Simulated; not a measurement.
Ordered cells of (Sr,Ba)O on the rocksalt lattice and the end members SrO and BaO in the same lattice type (17.17 and 21.30 Å³ an atom), all relaxed with r2SCAN in a plane-wave code; x is the share of Ba. All cells are spin-unpolarised, without nuclear motion, and some may be hypothetical.

BaSrO₂ (R-3m, 4 atoms):
Space group R-3m:H (No. 166). a = 3.776 Å, b = 3.776 Å, c = 18.620 Å, α = 90.00°, β = 90.00°, γ = 120.00°
```json
{"atom": "Sr", "site": "3a", "symmetry": "-3m", "x": "0.0000", "y": "0.0000", "z": "0.0000"}
{"atom": "Ba", "site": "3b", "symmetry": "-3m", "x": "0.6667", "y": "0.3333", "z": "0.8333"}
{"atom": "O", "site": "6c", "symmetry": "3m", "x": "0.3333", "y": "0.6667", "z": "0.9219"}
```

BaSrO₂ (P4/mmm, 4 atoms):
Space group P4/mmm (No. 123). a = 3.800 Å, b = 3.800 Å, c = 5.368 Å, α = 90.00°, β = 90.00°, γ = 90.00°
```tsv
atom	site	symmetry	x	y	z
Sr	1a	4/mmm	0.0000	0.0000	0.0000
O	1b	4/mmm	0.0000	0.0000	0.5000
Ba	1d	4/mmm	0.5000	0.5000	0.5000
O	1c	4/mmm	0.5000	0.5000	0.0000
```

(1) How far does each cell lie from the end members in energy and in volume?

Results:

(1)

| cell | x | energy above the end members (meV/atom) | volume against the straight line (%) |
| --- | --- | --- | --- |
| BaSrO₂ (R-3m, 4 atoms) | 0.500 | +23 | -0.4 |
| BaSrO₂ (P4/mmm, 4 atoms) | 0.500 | +52 | +0.7 |

The energies are static r2SCAN values for these orderings, counted from the weighted end members.

Time and hardware: 17 timed runs behind this (inputs of 2 to 4 atoms) took 0.32 to 38 s of wall time each (median 4.9 s), on 2 to 4 threads of various AMD EPYC and Arm Neoverse processors. For example: r2SCAN single point (4 runs), 0.54 to 11 s each; r2SCAN relaxation (4 runs), 1.7 to 38 s each. The times give a sense of scale, and aren't a controlled comparison. The hosts were shared, so the times are rough. The program was a development build.
